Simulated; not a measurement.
Equation of state of molybdenum, omega (AlB2-type)

Theory: DFT, r2SCAN, plane waves (500 eV) with PAW, scalar-relativistic. The PAW files were generated under PBE, with cores re-solved for the functional.

The cell is scaled uniformly from the relaxed one, with fractional coordinates and shape fixed. Energies are extrapolated to zero smearing, pressures are those at the given smearing. Magnetic state: spin not included.

| V (Å³/atom) | E − E₀ (meV/atom) | P (GPa) |
| --- | --- | --- |
| 14.024 | 220.0 | 41.40 |
| 14.662 | 90.4 | 24.72 |
| 15.299 | 20.7 | 11.14 |
| 15.937 | -0.1 | 0.05 |
| 16.574 | 19.1 | -8.97 |
| 17.211 | 70.8 | -16.31 |
| 17.849 | 148.9 | -22.26 |

Task: Fit a third-order Birch-Murnaghan equation.

Result: V₀ = 15.93 Å³/atom, B₀ = 250 GPa, B₀′ = 4.1.

Run times: 7 timed runs behind this (r2SCAN equation of state; inputs of 3 atoms) needed 15 to 26 s of wall time each (median 20 s), on one thread of Intel Xeon Platinum 8259CL (Skylake/Cascade Lake). The hosts were shared, and the program was a development build.
